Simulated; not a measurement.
Method: DFT PBE, scalar-relativistic, plane waves, PAW. Settings: cutoff 420 eV, Γ-centred meshes spaced at most about 0.3 Å⁻¹, and about 0.25 Å⁻¹ or finer for metals (2π included), Gaussian smearing. No spin polarisation.

Temperature and zero-point effects are left out.

Question: Order these relaxed structures of Nb₃Te₂Mo by energy, lowest first, with the energy over the lowest of them.
A.

```
Nb Te Mo
1.0
     3.42807    0.00000    0.00000
     0.00000    3.42807    0.00000
     0.00000    0.00000   11.33963
Nb Te Mo
3 2 1
Direct
  0.00000 0.00000 0.58502
  0.50000 0.50000 0.18182
  0.00000 0.00000 0.31913
  0.00000 0.00000 0.04527
  0.50000 0.50000 0.72489
  0.50000 0.50000 0.45386
```

B.

```
Nb Te Mo
1.0
    -1.73470    2.29068    7.28124
     1.73470   -2.29068    7.28124
     1.73470    2.29068   -7.28124
Nb Te Mo
3 2 1
Direct
  0.66548 0.66548 0.00000
  0.33452 0.33452 0.00000
  0.50000 0.00000 0.50000
  0.85496 0.85496 0.00000
  0.14504 0.14504 0.00000
  0.00000 0.50000 0.50000
```

Answer: A (0 meV/atom), B (275 meV/atom). Forms: A P4mm; B Immm. Counting Te atoms around Mo and Nb (those within 1.25 times the shortest such distance or 1.15 times the sum of covalent radii; a slash parts the counts of unlike sites): A has Nb 1/4, Mo 1; B has Nb 4/5, Mo 4. Both come from invented guesses.

No dispersion correction is applied, so the spacing and binding between layers, chains or molecules are poorly described (P4mm), and this can change margins and order among such cells. Spin–orbit coupling, which can matter for Te, is left out. Cells relaxed within their symmetry can be saddle points. Some types were kept out of the candidates beforehand, so the set may lack a known form.
